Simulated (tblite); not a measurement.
# How the settings of tblite move a run on LiLaO2

Simulated with tblite 0.8.0. This is a test of settings. The cell was built from a prototype and was relaxed with r2SCAN in plane waves (unnamed code). It may be hypothetical. All runs are without spin polarisation.

It is tetragonal, P4/mmm (No. 123); conventional cell a = 3.557 Å, c = 4.592 Å, 14.53 Å³ an atom. Around Li lie 6 O at 2.30–2.52 Å; around O lie 2 Li at 2.30 Å and 4 La at 2.52 Å; around La lie 6 O at 2.30–2.52 Å; around O lie 2 La at 2.30 Å and 4 Li at 2.52 Å.

The base run uses GFN1-xTB on a cluster of 72 atoms.

```python
import json
from ase import Atoms
from ase.build import make_supercell
from ase.units import Bohr, GPa, Hartree
from tblite.interface import Calculator

atoms = Atoms(['Li', 'O', 'La', 'O'],
              cell=[[3.55727512, 0.0, 0.0], [0.0, 3.55727512, 0.0], [0.0, 0.0, 4.59249442]],
              scaled_positions=[[0.0, 0.0, 0.0], [0.0, 0.0, 0.5], [0.5, 0.5, 0.5], [0.5, 0.5, 0.0]],
              pbc=True)
cluster = make_supercell(atoms, [[3, 0, 0], [0, 3, 0], [0, 0, 2]])
calc = Calculator('GFN1-xTB', cluster.numbers, cluster.positions / Bohr, lattice=cluster.cell[:] / Bohr, periodic=cluster.pbc)
calc.set('temperature', 0.02 / Hartree)
calc.set('max-iter', 150)
res = calc.singlepoint()
levels = res.get('orbital-energies') * Hartree
nv = round(res.get('orbital-occupations').sum() / 2)
cells = len(cluster) // len(atoms)
out = {'energy_per_cell': res.get('energy') * Hartree / cells, 'homo': levels[nv - 1], 'lumo': levels[nv],
       'stress': (-res.get('virial') * Hartree / cluster.get_volume() / GPa).tolist(), 'charges': res.get('charges')[:len(atoms)].tolist(), 'electrons': 2 * nv / cells}
json.dump(out, open('results.json', 'w'))
for key, value in out.items():
    print(key, value)
```

Command: `python run.py`. It took 6.7 s on 1 thread of Arm Neoverse V2, with other jobs on the host, peak memory 0.11 GiB.

It converged with a level spacing of 0.01 eV, too small to call a gap and a pressure of -2.92 GPa (positive in compression). xTB was fitted to molecules, so gaps, charges and pressures of solids can be far off.

Each further run moved one setting: mixer-damping (damping of the charge mixer); temperature (electronic temperature in eV); accuracy (scale of the thresholds); charge (charge of the whole cluster); cluster (size of the cluster in conventional cells). Changes are from the base run, which isn't itself converged in every setting; energies of another Hamiltonian, functional, basis or charge aren't compared, and those at a high electronic temperature are mostly its entropy term.

```json
{"setting": "mixer-damping = 0.7", "how it ended": "not converged", "gap change (eV)": "–", "energy change (meV/atom)": "–", "pressure change (GPa)": "–", "time (s)": "7.7"}
{"setting": "temperature = 0.1", "how it ended": "converged", "gap change (eV)": "0.00", "energy change (meV/atom)": "-53.6", "pressure change (GPa)": "0.74", "time (s)": "5.7"}
{"setting": "accuracy = 0.01", "how it ended": "converged", "gap change (eV)": "0.00", "energy change (meV/atom)": "0.0", "pressure change (GPa)": "0.00", "time (s)": "6.9"}
{"setting": "charge = 2.0 (poor on purpose)", "how it ended": "converged", "gap change (eV)": "–", "energy change (meV/atom)": "–", "pressure change (GPa)": "–", "time (s)": "5.5"}
{"setting": "cluster = 1x1x1 (poor on purpose)", "how it ended": "converged", "gap change (eV)": "0.00", "energy change (meV/atom)": "1110.3", "pressure change (GPa)": "18.14", "time (s)": "0.7"}
```

With mixer-damping = 0.7 the cycle ended unconverged. accuracy = 0.01 changes nothing that matters here.

The end of the log, shortened, for mixer-damping = 0.7:

```
    142     -184.7799142875  -1.3059725E+00   3.7811528E-01
    143     -193.4197710964  -8.6398568E+00   1.0068750E+00
    144     -417.1398957928  -2.2372012E+02   3.8334865E+00
    145     -173.7708785516   2.4336902E+02   9.1548740E-01
    146     -176.2769570821  -2.5060785E+00   8.6873315E-01
    147     -177.2580372825  -9.8108020E-01   7.1322512E-01
    148     -179.3676818607  -2.1096446E+00   6.0935517E-01
    149     -184.7351415824  -5.3674597E+00   4.1198935E-01
    150     -232.3884820501  -4.7653340E+01   2.8300725E+00
------------------------------------------------------------
 total:                                   7.206 sec
tblite.exceptions.TBLiteRuntimeError: SCF not converged in 150 cycles
```

The runs are scalar-relativistic, without spin-orbit coupling.
